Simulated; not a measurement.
This is a relaxation of cell and atoms with a PAW code on tetradymite Bi₂Se₂S; the level of theory is r2SCAN+rVV10. The starting cell comes from a relaxation with PBE-D3(BJ).

```yaml
crystal:
  lattice:
    - [2.0475417305, 1.1821487693, 9.3660234809]
    - [-2.0475417305, 1.1821487693, 9.3660234809]
    - [0.0, -2.3642975385, 9.3660234809]
  atoms:
    - { symbol: Bi, position: [0.3976063617, 0.3976063617, 0.3976063617] }
    - { symbol: Bi, position: [0.6023936383, 0.6023936383, 0.6023936383] }
    - { symbol: Se, position: [0.2122368388, 0.2122368388, 0.2122368388] }
    - { symbol: Se, position: [0.7877631612, 0.7877631612, 0.7877631612] }
    - { symbol: S, position: [0.0, 0.0, 0.0] }
kpoints:
  mp_grid: { grid: [6, 6, 6] }
hamiltonian:
  xc: r2scan
  dispersion: rvv10
scf:
  occupations: { method: fermi_dirac, width: 0.02 }
relax:
  f_tol: 0.005
  cell: {}
```

The trajectory has 6 recorded frames, each with fractional positions and then forces in eV/Å along x, y and z. The last, and any step after a large change of cell, is solved on a basis re-selected at its cell; pressure is positive in compression.

Step 1: energy 0.0 meV/atom from step 1, largest force component 0.222 eV/Å, pressure +0.31 GPa; a = 9.660 Å, b = 9.660 Å, c = 9.660 Å, α = 24.48°, β = 24.48°, γ = 24.48°
```
Bi 0.3976 0.3976 0.3976     0.000   0.000   0.139
Bi 0.6024 0.6024 0.6024     0.000   0.000  -0.139
Se 0.2122 0.2122 0.2122     0.000   0.000   0.222
Se 0.7878 0.7878 0.7878     0.000   0.000  -0.222
S  0.0000 0.0000 0.0000     0.000   0.000   0.000
```

Step 2: energy -2.0 meV/atom from step 1, largest force component 0.235 eV/Å, pressure +0.23 GPa; a = 9.759 Å, b = 9.759 Å, c = 9.759 Å, α = 24.38°, β = 24.38°, γ = 24.38°
```
Bi 0.3973 0.3973 0.3973     0.000   0.000  -0.235
Bi 0.6027 0.6027 0.6027     0.000   0.000   0.235
Se 0.2152 0.2152 0.2152     0.000   0.000  -0.178
Se 0.7848 0.7848 0.7848     0.000   0.000   0.178
S  0.0000 0.0000 0.0000     0.000   0.000   0.000
```

Step 3: energy -3.7 meV/atom from step 1, largest force component 0.012 eV/Å, pressure +0.05 GPa; a = 9.825 Å, b = 9.825 Å, c = 9.825 Å, α = 24.13°, β = 24.13°, γ = 24.13°
```
Bi 0.3965 0.3965 0.3965     0.000   0.000   0.012
Bi 0.6035 0.6035 0.6035     0.000   0.000  -0.012
Se 0.2152 0.2152 0.2152     0.000   0.000  -0.007
Se 0.7848 0.7848 0.7848     0.000   0.000   0.007
S  0.0000 0.0000 0.0000     0.000   0.000   0.000
```

Step 4: energy -4.0 meV/atom from step 1, largest force component 0.012 eV/Å, pressure -0.07 GPa; a = 9.898 Å, b = 9.898 Å, c = 9.898 Å, α = 23.91°, β = 23.91°, γ = 23.91°
```
Bi 0.3963 0.3963 0.3963     0.000   0.000   0.012
Bi 0.6037 0.6037 0.6037     0.000   0.000  -0.012
Se 0.2156 0.2156 0.2156     0.000   0.000   0.006
Se 0.7844 0.7844 0.7844     0.000   0.000  -0.006
S  0.0000 0.0000 0.0000     0.000   0.000   0.000
```

Step 5: energy -4.0 meV/atom from step 1, largest force component 0.003 eV/Å, pressure -0.01 GPa; a = 9.917 Å, b = 9.917 Å, c = 9.917 Å, α = 23.83°, β = 23.83°, γ = 23.83°
```
Bi 0.3963 0.3963 0.3963     0.000   0.000  -0.001
Bi 0.6037 0.6037 0.6037     0.000   0.000   0.001
Se 0.2157 0.2157 0.2157     0.000   0.000   0.003
Se 0.7843 0.7843 0.7843     0.000   0.000  -0.003
S  0.0000 0.0000 0.0000     0.000   0.000   0.000
```

Step 6: energy -4.1 meV/atom from step 1, largest force component 0.003 eV/Å, pressure 0.00 GPa; a = 9.917 Å, b = 9.917 Å, c = 9.917 Å, α = 23.83°, β = 23.83°, γ = 23.83°
```
Bi 0.3963 0.3963 0.3963     0.000   0.000  -0.001
Bi 0.6037 0.6037 0.6037     0.000   0.000   0.001
Se 0.2157 0.2157 0.2157     0.000   0.000   0.003
Se 0.7843 0.7843 0.7843     0.000   0.000  -0.003
S  0.0000 0.0000 0.0000     0.000   0.000   0.000
```

In 5 steps the volume changed by +2.8 %; between the first SCF and the last, each on a basis chosen for its cell, the energy fell by 4.1 meV an atom. At the end: the symmetry is R-3m (No. 166, trigonal); conventional cell a = 4.095 Å, c = 28.894 Å, 27.98 Å³ an atom. Bi has 3 Se at 2.84 Å and 3 S at 2.98 Å; Se has 3 Bi at 2.84 Å; S has 6 Bi at 2.98 Å.

Command: `dft run input.yaml --threads 2 --pin off --max-ram 20275MiB --backend cpu --events-out ev --progress --plain --runs-dir out`. It took 71 s on 2 threads of AMD EPYC 7R13 Processor (Zen 3), on a shared host, load about 2.7 per core; peak host memory 1.2 GiB.

The structure was generated, not taken from experiment, and needn't be the ground state; spin polarisation is off.
